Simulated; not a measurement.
**ThS (rocksalt): a single-point run**

Wanted: a converged single-point run for ThS (rocksalt), and a check of what comes out. The structure is shown as the input types it.

Program: an electronic-structure code. Level of theory: DFT PBE, spin-orbit coupling, plane waves, PAW. These are calculated values, not measurements.

2 further runs of the same task are left out: 1 for a known fault of the program, 1 set aside as unsound or not needed.

### 1 The system as given

It takes space group Fm-3m (No. 225, cubic). Conventional cell: a = 10.797 Å, b = 10.797 Å, c = 10.797 Å, α = 90.00°, β = 90.00°, γ = 90.00°.

As a file:

```cif
data_structure
_symmetry_space_group_name_H-M 'Fm-3m'
_symmetry_Int_Tables_number 225
_cell_length_a 10.7971
_cell_length_b 10.7971
_cell_length_c 10.7971
_cell_angle_alpha 90.000
_cell_angle_beta 90.000
_cell_angle_gamma 90.000
_cell_volume 1258.70
loop_
_atom_site_label
_atom_site_type_symbol
_atom_site_symmetry_multiplicity
_atom_site_Wyckoff_symbol
_atom_site_fract_x
_atom_site_fract_y
_atom_site_fract_z
_atom_site_occupancy
Th1 Th 4 b 0.50000 0.00000 0.00000 1
S1 S 4 a 0.00000 0.00000 0.00000 1
```

### 2 Input and run

File input.yaml:

```yaml
crystal:
  lattice:
    - [0.0, 5.39855245, 5.39855245]
    - [5.39855245, 0.0, 5.39855245]
    - [5.39855245, 5.39855245, 0.0]
  atoms:
    - { symbol: Th, position: [0.5, 0.5, 0.5] }
    - { symbol: S, position: [0.0, 0.0, 0.0] }
basis:
  ecutwfc: 420
  ecutrho_ratio: 4
kpoints:
  mp_grid: { grid: [10, 10, 10] }
hamiltonian:
  xc: pbe
scf:
  occupations: { method: gaussian, width: 0.05 }
  max_iter: 100
output:
  forces: true
  stress: true
magnetization:
  noncollinear: true
  spin_orbit: true
```

Launch:

```bash
$ dft run input.yaml --threads 4 --pin off --max-ram 8192MiB --backend cpu --events-out ev --progress --plain --runs-dir out
```

What happens when this is run?

This run ends as converged. Convergence says nothing about whether the input makes sense.

Lengths in bohr were typed where ångström are read, so every distance is 1.89 times too long and the bonds are broken. The shortest distance in the input is 5.40 Å, between atoms 1 (Th) and 2 (S).

The cure: divide the lengths by 1.8897.

Of two timed runs behind this (inputs of 2 atoms), the shorter took 3 s of wall time and the longer 40 s, on 4 threads of Arm Neoverse V2. Among them: PBE single point with spin-orbit coupling, 3 s. The hosts were shared, so the times are rough. The program was a development build.
